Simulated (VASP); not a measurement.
The system is InGaAs2.

```
In Ga As
1.0
     0.00000    5.86000    5.86000
     5.86000    0.00000    5.86000
     5.86000    5.86000    0.00000
In Ga As
4 4 8
Direct
  0.00000 0.00000 0.00000
  0.00000 0.50000 0.00000
  0.00000 0.50000 0.50000
  0.50000 0.50000 0.50000
  0.00000 0.00000 0.50000
  0.50000 0.00000 0.00000
  0.50000 0.00000 0.50000
  0.50000 0.50000 0.00000
  0.12500 0.12500 0.12500
  0.12500 0.12500 0.62500
  0.12500 0.62500 0.12500
  0.12500 0.62500 0.62500
  0.62500 0.12500 0.12500
  0.62500 0.12500 0.62500
  0.62500 0.62500 0.12500
  0.62500 0.62500 0.62500
```

The cell comes from a database or a generator and needn't be the stable form of this composition.

```yaml
Program: VASP 6.6.1
Task: relaxation of cell and atoms
Functional: PBEsol
Potentials_or_basis: VASP PAW PBE potentials, release 64 (In_d, Ga_d, As)
Cutoff: 520 eV
k_mesh: 4 × 4 × 4
Occupations: gaussian, width 0.03 eV
Spin: no spin polarisation
```

At the start: pressure 1.4 GPa; volume 25.15 Å³/atom.

How do energy, volume and symmetry change on relaxing?

Over 9 steps the energy falls by 35.4 meV/atom and the volume is 25.44 Å³/atom (+1.1 %); space group Ima2 (No. 46, to 0.05 Å).

Step by step:
| step | energy change (eV) | largest force (eV/Å) | pressure (GPa) | volume (Å³) |
| --- | --- | --- | --- | --- |
| 1 | 0.0000 | 1.3611 | 1.43 | 402.46 |
| 2 | -0.4408 | 0.5339 | -1.03 | 415.70 |
| 3 | -0.4619 | 0.3643 | -1.58 | 419.32 |
| 4 | -0.5629 | 0.1187 | 0.08 | 406.51 |
| 5 | -0.5630 | 0.1214 | 0.04 | 406.87 |
| 6 | -0.5658 | 0.0459 | 0.01 | 406.94 |
| 7 | -0.5663 | 0.0324 | 0.00 | 406.97 |
| 8 | -0.5663 | 0.0338 | 0.00 | 406.98 |
| 9 | -0.5665 | 0.0072 | 0.00 | 406.97 |

Final structure:
```
In Ga As
1.0
    -0.00270    5.88620    5.87309
     5.88620   -0.00270    5.87309
     5.88350    5.88350    0.00000
In Ga As
4 4 8
Direct
  0.99896 0.00114 0.99995
  0.99924 0.49924 0.00076
  0.99924 0.49924 0.50076
  0.50114 0.49896 0.49995
  0.99995 0.00036 0.49984
  0.49989 0.99989 0.00011
  0.49989 0.99989 0.50011
  0.50036 0.49995 0.99984
  0.13482 0.11507 0.13497
  0.13482 0.11507 0.61514
  0.14081 0.61987 0.11966
  0.11987 0.64081 0.61966
  0.61112 0.12974 0.12957
  0.62974 0.11112 0.62957
  0.61507 0.63482 0.11514
  0.61507 0.63482 0.63497
```

Caveat: the PAW data sets were made with another functional, which shifts forces and pressure a little.

The PBEsol cell relaxation behind this (16 atoms in its input) took 59 min of wall time on one MPI rank of AMD EPYC 9R45 (Zen 5). Launch command: `mpirun -np 1 vasp_std > vasp.out`. The host was shared, so the time is rough.
